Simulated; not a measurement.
## Two states of CrClO

```
Cr O Cl
1.0
     3.71822   -0.08321    0.00949
    -0.06962    2.95659    0.03723
     0.02054    0.09631    7.90523
Cr O Cl
2 2 2
Direct
  0.28315 0.27142 0.10392
  0.76745 0.71696 0.90482
  0.22185 0.82235 0.98180
  0.73670 0.25409 0.05873
  0.25615 0.75535 0.33744
  0.76777 0.30494 0.68090
```

Method: PBE, with U = 7.17 eV and J = 0.79 eV on Cr d (all-electron-ortho-atomic projectors); PAW, plane waves to 420 eV, 5×6×3 (shifted by 0.5, 0, 0 steps) mesh, fermi-dirac occupations (width 0.1151 eV), atoms fixed.

State A: Cr1 up, Cr2 up (collinear spin). State B: Cr1 down, Cr2 up (collinear spin).

Question: Which state is lower, and how do they differ?

Answer: State B is lower by 5.0 meV an atom at zero smearing.

```tsv
state	free energy (meV/atom)	largest moment in a small sphere (μB)	net moment (μB/cell)	gap on mesh (eV)	pressure (GPa)	largest force (eV/Å)
A	5.0	2.29	6.00	2.17	36.7	11.09
B	0.0	2.19	0.00	2.30	36.1	10.91
```

Origin: a cell with some sites substituted, so it need not be a known compound. Caveats: an odd or shifted mesh can miss the band edges, so this level's true gap may be smaller; atoms or cell far from equilibrium.

Cost: two timed runs behind this (inputs of 6 atoms) took 51 s of wall time each, on one thread (processor not recorded). The program was a development build.
